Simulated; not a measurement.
Theory: DFT PBE, scalar-relativistic, plane waves, PAW. Settings: cutoff 420 eV, Γ-centred meshes spaced at most about 0.3 Å⁻¹, and about 0.25 Å⁻¹ or finer for metals (2π included), Gaussian smearing. No spin polarisation in the final relaxations.

Temperature and zero-point effects are left out. All come from trial cells, and lower structures may exist.

Problem. Which of these relaxed structures of Al₃O₂ is the lowest in energy?
A.

```cif
data_structure
_symmetry_space_group_name_H-M 'R-3m:H'
_symmetry_Int_Tables_number 166
_cell_length_a 5.9220
_cell_length_b 5.9220
_cell_length_c 7.1874
_cell_angle_alpha 90.000
_cell_angle_beta 90.000
_cell_angle_gamma 120.000
_cell_volume 218.29
loop_
_atom_site_label
_atom_site_type_symbol
_atom_site_symmetry_multiplicity
_atom_site_Wyckoff_symbol
_atom_site_fract_x
_atom_site_fract_y
_atom_site_fract_z
_atom_site_occupancy
Al1 Al 9 d 0.83333 0.66667 0.16667 1
O1 O 6 c 0.00000 0.00000 0.72725 1
```

B.

```cif
data_structure
_symmetry_space_group_name_H-M 'P-3m1'
_symmetry_Int_Tables_number 164
_cell_length_a 2.9334
_cell_length_b 2.9334
_cell_length_c 9.3929
_cell_angle_alpha 90.000
_cell_angle_beta 90.000
_cell_angle_gamma 120.000
_cell_volume 70.00
loop_
_atom_site_label
_atom_site_type_symbol
_atom_site_symmetry_multiplicity
_atom_site_Wyckoff_symbol
_atom_site_fract_x
_atom_site_fract_y
_atom_site_fract_z
_atom_site_occupancy
Al1 Al 2 d 0.33333 0.66667 0.25160 1
Al2 Al 1 b 0.00000 0.00000 0.50000 1
O1 O 2 d 0.66667 0.33333 0.17784 1
```

C.

```cif
data_structure
_symmetry_space_group_name_H-M 'R32:H'
_symmetry_Int_Tables_number 155
_cell_length_a 5.3017
_cell_length_b 5.3017
_cell_length_c 9.5344
_cell_angle_alpha 90.000
_cell_angle_beta 90.000
_cell_angle_gamma 120.000
_cell_volume 232.09
loop_
_atom_site_label
_atom_site_type_symbol
_atom_site_symmetry_multiplicity
_atom_site_Wyckoff_symbol
_atom_site_fract_x
_atom_site_fract_y
_atom_site_fract_z
_atom_site_occupancy
Al1 Al 9 e 0.02388 0.66667 0.16667 1
O1 O 6 c 0.33333 0.66667 0.81823 1
```

Solution. B. It has space group P-3m1 (No. 164); the next, C, with space group R32 (No. 155), lies 0.52 eV/atom higher. Counting O atoms around Al (those within 1.25 times the shortest such distance or 1.15 times the sum of covalent radii; the shortest distance is added where it is long for a bond; a slash parts the counts of unlike sites), the lowest has Al 3/6 from 3.5 Å and the next has Al 2.

No dispersion correction is applied, so the spacing and binding between layers, chains or molecules are poorly described (P-3m1, R32), and this can change margins and order among such cells. In P-3m1, R32, R-3m an odd number of electrons in the primitive cell allows no gap without spin; a larger cell or a magnetic state could open one. Cells relaxed within their symmetry can be saddle points. Some candidate types were left out of the draw beforehand, so a known form may be missing.

Timing: 3 of the runs behind this (PBE cell relaxation; inputs of 5 atoms) took 41 s to 1.9 min of wall time each, on one thread of Intel Xeon 6975P-C (Granite Rapids). Launch command: `dft run input.yaml --threads 1 --pin off --max-ram 2560MiB --backend cpu --events-out ev --progress --plain --runs-dir out`. The hosts were shared with other jobs. The program was a development build.
